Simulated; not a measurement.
## Notes on ZrSiRu

```
Zr Si Ru
1.0
     6.46872    0.00000    0.00000
     0.00000    3.81428    0.00000
     0.00000    0.00000    7.44838
Zr Si Ru
4 4 4
Direct
  0.02740 0.25000 0.18150
  0.47260 0.75000 0.68150
  0.52740 0.25000 0.31850
  0.97260 0.75000 0.81850
  0.76450 0.25000 0.63120
  0.73550 0.75000 0.13120
  0.26450 0.25000 0.86880
  0.23550 0.75000 0.36880
  0.14260 0.25000 0.55900
  0.35740 0.75000 0.05900
  0.64260 0.25000 0.94100
  0.85740 0.75000 0.44100
```

Single point with r2SCAN, no spin polarisation. Cutoff 500 eV, PAW datasets, 4×7×4 Γ-centred k mesh, methfessel-paxton filling (width 0.0832 eV).

Task: Is there a gap?

Result: It is a metal, with about 8.2 states/eV a cell as the mean within 0.25 eV of the Fermi level, mostly Ru d (44 %), Zr d (36 %) and Si p (14 %).

Task: Is it stable against the elements?

Result: -0.90 eV an atom against the elements' usual phases (free molecules for gases, crystals otherwise, with no correction for O₂ or N₂), so it is bound against them; other compounds may still compete. Relaxing would lower it.

Task: Which atom feels the largest force, and which way?

Result: The largest is on Si5 (and as large on other atoms): 1.10 eV/Å, components (0.93, 0.00, -0.60). It makes 142° with the line to a nearest neighbour, Ru11 at 2.44 Å, pointing away from it.

Task: How is the charge shared?

Result: Bader charges in e: Zr +1.58, Si -0.52, Ru -1.06. In the mean Zr gives up most and Ru takes most.

Task: What does the stress say?

Result: The pressure is 9.6 GPa (compression positive), so with the atoms held at these fractions the cell would first expand; the forces are large, so a full relaxation may end otherwise. The principal stresses 8.4, 8.4, 12.0 GPa differ, so its shape would change too.

Origin: a known structure type with other elements, at an estimated volume, so it need not be a known compound.

Run time: the run behind this (12 atoms in its input) needed 2.5 min of wall time on one thread (processor not recorded). The program was a development build.
